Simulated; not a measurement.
Crystal: AlP.

```xyz
2
Lattice="0.0000 2.8213 2.8213 2.8213 0.0000 2.8213 2.8213 2.8213 0.0000" Properties=species:S:1:pos:R:3 pbc="T T T"
Al    2.8213    2.8213    2.8213
P     0.0000    0.0000    0.0000
```

The cell was built by a generator and needn't be a form met in nature.

```yaml
Program: an electronic-structure code
Task: relaxation of cell and atoms
Functional: PBE
Dispersion: D3(BJ)
Potentials_or_basis: built-in PAW
Cutoff: "420 eV (not typed: the program's choice for these potentials)"
k_mesh: 8 × 8 × 8
Occupations: fermi-dirac, width 0.05 eV
Spin: no spin polarisation
```

At the start: volume 22.46 Å³/atom.

Question: How do energy, volume and symmetry change on relaxing?

Answer: It ends after 6 steps and the volume is 15.71 Å³/atom (-30.1 %); space group Fm-3m (No. 225, to 0.05 Å).

Step by step:
```csv
step,energy change (eV),largest force (eV/Å),volume (Å³)
1,0.0000,0.0000,44.91
2,-0.6632,0.0000,38.66
3,-1.0421,0.0000,33.01
4,-1.0634,0.0000,30.75
5,-1.0683,0.0000,31.41
6,-1.0676,0.0000,31.41
```

Final structure:
```cif
data_structure
_symmetry_space_group_name_H-M 'P 1'
_symmetry_Int_Tables_number 1
_cell_length_a 3.5416
_cell_length_b 3.5416
_cell_length_c 3.5416
_cell_angle_alpha 60.000
_cell_angle_beta 60.000
_cell_angle_gamma 60.000
_cell_volume 31.41
loop_
_atom_site_label
_atom_site_type_symbol
_atom_site_fract_x
_atom_site_fract_y
_atom_site_fract_z
_atom_site_occupancy
Al1 Al 0.50000 0.50000 0.50000 1
P1 P 0.00000 0.00000 0.00000 1
```

Caveat: the volume moved by over 15 %; the plane-wave basis is chosen anew once the cell has moved, so the energies of steps on either side of that aren't comparable; pairwise dispersion overbinds metals, which lowers pressure and volume.

The PBE+D3(BJ) cell relaxation behind this (2 atoms in its input) took 3.1 s (wall time) on 2 threads of Arm Neoverse V2, with a peak memory of 0.29 GiB. Launch command: `dft run input.yaml --threads 2 --pin off --max-ram 5632MiB --backend cpu --events-out ev --progress --plain --runs-dir out`. The host was shared, so the time is rough. The program was a development build.
